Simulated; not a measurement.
Theory: DFT PBE, scalar-relativistic, plane waves, PAW. Settings: cutoff 420 eV, Γ-centred meshes spaced at most about 0.3 Å⁻¹, and about 0.25 Å⁻¹ or finer for metals (2π included), Gaussian smearing. No spin polarisation in the final relaxations.

All energies are static (0 K, no zero-point motion).

Two relaxed structures of InGa5N6:

A.

```yaml
crystal:
  lattice:
    - [3.07040, 0.00000, 0.00000]
    - [-1.53520, 2.65904, 0.00000]
    - [0.00000, 0.00000, 15.09143]
  atoms:
    - { symbol: In, position: [0.00000, 0.00000, 0.50000] }
    - { symbol: Ga, position: [0.33333, 0.66667, 0.83752] }
    - { symbol: Ga, position: [0.66667, 0.33333, 0.67500] }
    - { symbol: Ga, position: [0.33333, 0.66667, 0.32500] }
    - { symbol: Ga, position: [0.66667, 0.33333, 0.16248] }
    - { symbol: Ga, position: [0.00000, 0.00000, 0.00000] }
    - { symbol: N, position: [0.66667, 0.33333, 0.91881] }
    - { symbol: N, position: [0.00000, 0.00000, 0.75635] }
    - { symbol: N, position: [0.33333, 0.66667, 0.59629] }
    - { symbol: N, position: [0.66667, 0.33333, 0.40371] }
    - { symbol: N, position: [0.00000, 0.00000, 0.24365] }
    - { symbol: N, position: [0.33333, 0.66667, 0.08119] }
```

B.

```yaml
crystal:
  lattice:
    - [2.18745, -6.50154, 0.00000]
    - [2.18745, 6.50154, 0.00000]
    - [0.00000, 0.00000, 4.37319]
  atoms:
    - { symbol: In, position: [0.50000, 0.50000, 0.50000] }
    - { symbol: Ga, position: [0.00000, 0.00000, 0.00000] }
    - { symbol: Ga, position: [0.16852, 0.83148, 0.50000] }
    - { symbol: Ga, position: [0.32977, 0.67023, 0.00000] }
    - { symbol: Ga, position: [0.67023, 0.32977, 0.00000] }
    - { symbol: Ga, position: [0.83148, 0.16852, 0.50000] }
    - { symbol: N, position: [0.83486, 0.16514, 0.00000] }
    - { symbol: N, position: [0.32460, 0.67540, 0.50000] }
    - { symbol: N, position: [0.50000, 0.50000, 0.00000] }
    - { symbol: N, position: [0.67540, 0.32460, 0.50000] }
    - { symbol: N, position: [0.00000, 0.00000, 0.50000] }
    - { symbol: N, position: [0.16514, 0.83486, 0.00000] }
```

Question: Which placement of the atoms is lower in energy, and by how much?

Answer: A is lower, by 20 meV/atom. The two share one framework of sites and differ in which element sits where. A has In and Ga ordered on rock salt sites, space group P-3m1 (No. 164), 10.3 Å³/atom and a gap of 0.34 eV on its mesh; B has In and Ga ordered on rock salt sites, space group Cmmm (No. 65), 10.4 Å³/atom and no gap. Counting N atoms around Ga and In (those within 1.25 times the shortest such distance or 1.15 times the sum of covalent radii), A and B both have In 6, Ga 6. Even the lower one lies +0.12 eV/atom against the reference forms of the elements (uncorrected), a margin that errors in the energy of the gaseous reference can exceed. Both come from invented guesses.

Kohn–Sham gaps at this level usually fall short of measured ones. The zero gap of Cmmm may come from the functional, which often closes small gaps. Cells relaxed within their symmetry can be saddle points.

Of two of the runs behind this (PBE cell relaxation; inputs of 12 atoms), the shorter took 5.5 min of wall time and the longer 17 min, on one thread of Intel Xeon at 2.5 GHz (Skylake/Cascade Lake). Launch command: `dft run input.yaml --threads 1 --pin off --max-ram 2560MiB --backend cpu --events-out ev --progress --plain --runs-dir out`. The hosts were shared, so the times are rough. The program was a development build.
